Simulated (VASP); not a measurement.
InP:

```
In P
1.0
     0.03049    2.95474    2.95474
     2.95474    0.03049    2.95474
     2.95474    2.95474    0.03049
In P
1 1
Direct
  0.00087 0.00087 0.00087
  0.24913 0.24913 0.24913
```

The cell was built by a generator and needn't be a form met in nature.

The cell isn't the ideal one: epitaxial_111 strain -1.0%.

Base run:

- Program: VASP 6.6.1
- Functional: r2SCAN
- Potentials or basis: VASP PAW PBE potentials, release 64 (In_d, P)
- Cutoff: 520 eV
- k mesh: 8 × 8 × 8
- Occupations: gaussian, width 0.01 eV
- Spin: no spin polarisation

Its results: band gap on the k mesh 1.07 eV, direct; pressure 0.9 GPa.

Task: The run is repeated on the same cell with these changes: functional from r2SCAN to PBE; occupations from gaussian, width 0.01 eV to fermi-dirac, width 0.02 eV. What comes out?

Result: Band gap on the k mesh 0.62 eV, direct; pressure 2.6 GPa.

Caveats: spin-orbit coupling is left out, which moves the levels of the heavy elements; the PAW data sets were made with another functional, which shifts forces and pressure a little (some runs).

Wall time of the runs with 2 atoms in the input: PBE single point, 16 s; r2SCAN single point, 53 s. They ran on one MPI rank of Intel Xeon 6975P-C (Granite Rapids). Launch command: `mpirun -np 1 vasp_std > vasp.out`. The times give a sense of scale, and aren't a controlled comparison. The hosts were shared with other jobs.
